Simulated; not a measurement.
Computed with DFT PBE, scalar-relativistic, plane waves, PAW. All cells share a 420 eV cutoff and Γ-centred k meshes spaced at most about 0.3 Å⁻¹ (about 0.25 or finer for metals, 2π included). No spin polarisation.

These are static total energies at zero pressure.

Task: Which of these relaxed structures of SiSn5 is the lowest in energy?
A.

Space group R-3m:H (No. 166). a = 6.728 Å, b = 6.728 Å, c = 12.385 Å, α = 90.00°, β = 90.00°, γ = 120.00°
```json
{"atom": "Si", "site": "3b", "symmetry": "-3m", "x": "0.3333", "y": "0.6667", "z": "0.1667"}
{"atom": "Sn", "site": "9e", "symmetry": ".2/m", "x": "0.1667", "y": "0.3333", "z": "0.3333"}
{"atom": "Sn", "site": "6c", "symmetry": "3m", "x": "0.3333", "y": "0.6667", "z": "0.7912"}
```

B.

Space group P6/mmm (No. 191). a = 5.499 Å, b = 5.499 Å, c = 6.053 Å, α = 90.00°, β = 90.00°, γ = 120.00°
| atom | site | symmetry | x | y | z |
| --- | --- | --- | --- | --- | --- |
| Si | 1a | 6/mmm | 0.0000 | 0.0000 | 0.0000 |
| Sn | 2c | -6m2 | 0.3333 | 0.6667 | 0.0000 |
| Sn | 2d | -6m2 | 0.3333 | 0.6667 | 0.5000 |
| Sn | 1b | 6/mmm | 0.0000 | 0.0000 | 0.5000 |

C.

Space group P6/mmm (No. 191). a = 5.962 Å, b = 5.962 Å, c = 5.753 Å, α = 90.00°, β = 90.00°, γ = 120.00°
| atom | site | symmetry | x | y | z |
| --- | --- | --- | --- | --- | --- |
| Si | 1a | 6/mmm | 0.0000 | 0.0000 | 0.0000 |
| Sn | 2c | -6m2 | 0.3333 | 0.6667 | 0.0000 |
| Sn | 3g | mmm | 0.5000 | 0.0000 | 0.5000 |

Result: B. The next of these, A, lies 87 meV/atom higher. Counting Sn atoms around Si (those within 1.25 times the shortest such distance or 1.15 times the sum of covalent radii; a plus sign parts nearer from farther groups; the shortest distance is added where it is long for a bond): B has Si 8 from 3.0 Å; A has Si 6; C has Si 6+12 from 3.4 Å. All come from invented guesses. The lowest form computed isn't among them: it has Si and Sn ordered on diamond sites, space group P-3m1 (No. 164), 33.9 Å³/atom and lies 57 meV/atom below the best shown. Even the lowest of the cells shown lies +0.18 eV/atom against the elements.

Cells relaxed within their symmetry can be saddle points. Some types were kept out of the candidates beforehand, so the set may lack a known form.
